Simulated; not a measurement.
The calculation used DFT PBE, scalar-relativistic, plane waves, PAW. Settings: cutoff 420 eV, Γ-centred meshes spaced at most about 0.3 Å⁻¹, and about 0.25 Å⁻¹ or finer for metals (2π included), Gaussian smearing. No spin polarisation.

These are static total energies at zero pressure.

Task: Which of these relaxed structures of NbIn2Se3 is the lowest in energy?
A.

Space group P6/mmm (No. 191). a = 5.542 Å, b = 5.542 Å, c = 8.699 Å, α = 90.00°, β = 90.00°, γ = 120.00°
```json
{"atom": "Nb", "site": "1a", "symmetry": "6/mmm", "x": "0.0000", "y": "0.0000", "z": "0.0000"}
{"atom": "In", "site": "2e", "symmetry": "6mm", "x": "0.0000", "y": "0.0000", "z": "0.3277"}
{"atom": "Se", "site": "3f", "symmetry": "mmm", "x": "0.5000", "y": "0.0000", "z": "0.0000"}
```

B.

Space group P-3m1 (No. 164). a = 3.652 Å, b = 3.652 Å, c = 13.731 Å, α = 90.00°, β = 90.00°, γ = 120.00°
| atom | site | symmetry | x | y | z |
| --- | --- | --- | --- | --- | --- |
| Nb | 1b | -3m. | 0.0000 | 0.0000 | 0.5000 |
| In | 2d | 3m. | 0.3333 | 0.6667 | 0.1436 |
| Se | 2d | 3m. | 0.3333 | 0.6667 | 0.6169 |
| Se | 1a | -3m. | 0.0000 | 0.0000 | 0.0000 |

C.

Space group P4/mmm (No. 123). a = 5.587 Å, b = 5.587 Å, c = 9.732 Å, α = 90.00°, β = 90.00°, γ = 90.00°
| atom | site | symmetry | x | y | z |
| --- | --- | --- | --- | --- | --- |
| Nb | 1d | 4/mmm | 0.5000 | 0.5000 | 0.5000 |
| In | 2e | mmm. | 0.5000 | 0.0000 | 0.5000 |
| Se | 1c | 4/mmm | 0.5000 | 0.5000 | 0.0000 |
| Se | 2h | 4mm | 0.5000 | 0.5000 | 0.7466 |

Result: B. The next of these, C, lies 0.68 eV/atom higher. Counting Se atoms around In and Nb (those within 1.25 times the shortest such distance or 1.15 times the sum of covalent radii; the shortest distance is added where it exceeds 1.18 times the sum of covalent radii): B has Nb 6, In 3; C has Nb 2, In 4 from 3.7 Å; A has Nb 6, In 6 from 4.0 Å. C holds Se–Se units of three or more atoms (shortest 2.47 Å) (bonds between like non-metal atoms; other contacts aren't counted). All come from invented guesses. Shaken at random and relaxed again, B came back.

Weakly bound directions are ill-defined at this level, which has no dispersion term (P-3m1), and this can change margins and order among such cells. In P-3m1, P4/mmm, P6/mmm an odd number of electrons in the primitive cell allows no gap without spin; a larger cell or a magnetic state could open one. A magnetic state wasn't ruled out in cells without spin, among them P-3m1, P4/mmm, P6/mmm. Cells without such a test can be saddle points. Some types were kept out of the candidates beforehand, so the set may lack a known form.
